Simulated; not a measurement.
# TiP: convergence with k mesh

TiP:

```xyz
2
Lattice="2.1538 -1.9291 0.0000 2.1538 1.9291 0.0000 -1.9781 0.0000 4.2561" Properties=species:S:1:pos:R:3 pbc="T T T"
Ti    0.0306    0.0208    0.0080
P    -1.0062    0.0143    2.0566
```

The cell was built by a generator and needn't be a form met in nature.

The cell isn't the ideal one: atoms moved at random, drawn with an rms of 0.05 Å.

* Program: an electronic-structure code
* Task: convergence study
* Functional: PBEsol
* Potentials or basis: built-in PAW
* Cutoff: 420 eV (not typed: the program's choice for these potentials)
* k mesh: 3 × 3 × 2
* Occupations: fermi-dirac, width 0.1 eV
* Spin: no spin polarisation
* Hubbard terms: Ti d U = 6 eV

These are the settings of the first run; the series varies k mesh, with any setting tied to it.

Hardware: 2 threads of Arm Neoverse V1, on a shared host.

| k mesh | energy less the tightest run, at zero smearing (meV/atom) | pressure (GPa) | largest force (eV/Å) | SCF cycles | CPU time (s) | peak memory (GiB) |
| --- | --- | --- | --- | --- | --- | --- |
| 3 × 3 × 2 | -207.19 | 3.21 | 0.981 | 42 | 9.5 | 0.23 |
| 4 × 4 × 3 | -72.44 | 6.16 | 0.870 | 13 | 3.8 | 0.26 |
| 5 × 5 × 3 | 3.71 | 5.56 | 0.862 | 12 | 4.6 | 0.27 |
| 6 × 6 × 4 | 23.27 | 6.08 | 0.872 | 16 | 9.2 | 0.29 |
| 7 × 7 × 5 | 9.71 | 6.18 | 0.882 | 14 | 14 | 0.35 |
| 9 × 9 × 6 | -2.55 | 6.46 | 0.880 | 15 | 26 | 0.43 |
| 11 × 11 × 7 | -1.07 | 6.21 | 0.878 | 15 | 45 | 0.54 |
| 13 × 13 × 9 | -3.38 | 6.28 | 0.884 | 14 | 78 | 0.75 |
| 16 × 16 × 10 | 0.00 | 6.30 | 0.878 | 14 | 140 | 1.1 |

Against the tightest run, the pressure stays within 0.1 GPa from 11 × 11 × 7 on. Not settled before the last step: the energy (to 1 meV/atom), the largest force (to 0.005 eV/Å). Meshes of other sizes hit other points, so gaps and Fermi surfaces needn't settle smoothly. The tightest run that finished is the yardstick and may itself not be fully converged.

Caveat, for the tightest run too: U without spin polarisation on a metal has little footing; the PAW data sets come from PBE, with cores solved anew for the run's functional, which leaves a small shift of forces and pressure; the U is typed as a test and isn't derived for this compound.
